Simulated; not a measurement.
Method: DFT PBE, scalar-relativistic, plane waves, PAW. Settings: cutoff 420 eV, Γ-centred meshes spaced at most about 0.3 Å⁻¹, and about 0.25 Å⁻¹ or finer for metals (2π included), Gaussian smearing. No spin polarisation.

All energies are static (0 K, no zero-point motion).

Compare these two cells of HfGa₂As₂, each relaxed at this level.

A.

```yaml
crystal:
  lattice:
    - [3.79197, 0.00000, 0.00000]
    - [-1.89598, 3.28394, 0.00000]
    - [0.00000, 0.00000, 8.84389]
  atoms:
    - { symbol: Hf, position: [0.00000, 0.00000, 0.00000] }
    - { symbol: Ga, position: [0.66667, 0.33333, 0.36819] }
    - { symbol: Ga, position: [0.33333, 0.66667, 0.63181] }
    - { symbol: As, position: [0.66667, 0.33333, 0.81355] }
    - { symbol: As, position: [0.33333, 0.66667, 0.18645] }
```

B.

```yaml
crystal:
  lattice:
    - [3.61634, 0.00000, 0.00000]
    - [0.00000, 3.61634, 0.00000]
    - [0.00000, 0.00000, 7.66062]
  atoms:
    - { symbol: Hf, position: [0.00000, 0.00000, 0.00000] }
    - { symbol: Ga, position: [0.00000, 0.50000, 0.50000] }
    - { symbol: Ga, position: [0.50000, 0.00000, 0.50000] }
    - { symbol: As, position: [0.50000, 0.50000, 0.17920] }
    - { symbol: As, position: [0.50000, 0.50000, 0.82080] }
```

**Question.** Which form is favoured at zero pressure, and by what margin per atom?

**Answer.** A is lower, by 175 meV/atom. A has space group P-3m1 (No. 164), 22.0 Å³/atom and no gap on its mesh; B has space group P4/mmm (No. 123), 20.0 Å³/atom and no gap. Counting As atoms around Ga and Hf (those within 1.25 times the shortest such distance or 1.15 times the sum of covalent radii, 1.27 where that leaves under three; the shortest distance is added where it exceeds 1.18 times the sum of covalent radii), A has Hf 6, Ga 3 and B has Hf 8, Ga 4 from 3.1 Å. In A, Hf is surrounded by 6 As at 2.74 Å; around Ga lie 3 As at 2.72 Å and 3 Ga at 3.20 Å; As has 3 Ga at 2.72 Å and 3 Hf at 2.74 Å. In B, Hf has 8 As at 2.90 Å; Ga has 4 Ga at 2.56 Å and 4 As at 3.05 Å; around As lie 1 As at 2.75 Å, 4 Hf at 2.90 Å, 4 Ga at 3.05 Å and 4 As at 3.62 Å. Both come from invented guesses. Shaken at random and relaxed again, A came back.

Weakly bound directions are ill-defined at this level, which has no dispersion term (P-3m1), and this can change margins and order among such cells. These runs have no spin–orbit coupling, which can matter for Hf. Cells without such a test can be saddle points.
